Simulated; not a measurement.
Crystal: CrN.

```xyz
2
Lattice="2.6065 0.0000 0.0000 0.0000 2.6065 0.0000 0.0000 0.0000 2.6065" Properties=species:S:1:pos:R:3 pbc="T T T"
Cr    0.0000    0.0000    0.0000
N     1.3032    1.3032    1.3032
```

The cell comes from a database or a generator and needn't be the stable form of this composition.

```yaml
Program: an electronic-structure code
Task: relaxation of cell and atoms
Functional: PBEsol0
Potentials_or_basis: built-in PAW
Cutoff: "420 eV (not typed: the program's choice for these potentials)"
k_mesh: 5 × 5 × 5
Occupations: fermi-dirac, width 0.05 eV
Spin: collinear spin, ferromagnetic start
Starting_moments: "[3.0, 0.0] μB"
```

At the start: volume 8.85 Å³/atom.

**Question.** How do energy, volume and symmetry change on relaxing?

**Answer.** It ends after 8 steps and the volume is 7.41 Å³/atom (-16.3 %); space group Pm-3m (No. 221, to 0.05 Å); moment 0.89 μB per cell.

Step by step:
```csv
step,energy change (eV),largest force (eV/Å),volume (Å³)
1,0.0000,0.0000,17.71
2,-0.4497,0.0000,15.64
3,-0.4943,0.0000,14.51
4,-0.5018,0.0000,14.83
5,-0.5018,0.0000,14.83
6,-0.4962,0.0000,14.83
7,-0.4963,0.0000,14.82
8,-0.4963,0.0000,14.82
```

Final structure:
```cif
data_structure
_symmetry_space_group_name_H-M 'P 1'
_symmetry_Int_Tables_number 1
_cell_length_a 2.4561
_cell_length_b 2.4561
_cell_length_c 2.4561
_cell_angle_alpha 90.000
_cell_angle_beta 90.000
_cell_angle_gamma 90.000
_cell_volume 14.82
loop_
_atom_site_label
_atom_site_type_symbol
_atom_site_fract_x
_atom_site_fract_y
_atom_site_fract_z
_atom_site_occupancy
Cr1 Cr 0.00000 0.00000 0.00000 1
N1 N 0.50000 0.50000 0.50000 1
```

Caveat: the k mesh is coarse (spacing up to 0.48 Å⁻¹), so the values aren't converged, least of all with exact exchange; the magnetic or orbital state may not be the lowest; the volume moved by over 15 %; the plane-wave basis is chosen anew once the cell has moved, so the energies of steps on either side of that aren't comparable; the pressure holds a Pulay correction of +0.6 GPa for the finite cutoff; a cell with one magnetic atom can't hold antiferromagnetic order, which such compounds often take; the PAW data sets come from PBE, with cores solved anew for the run's functional, which leaves a small shift of forces and pressure.

Cost: the PBEsol0 cell relaxation behind this (2 atoms in its input) took 94 s of wall time on one NVIDIA H100 GPU, with 2 threads of AMD EPYC 7R13 (Zen 3). The host was shared, and the program was a development build.
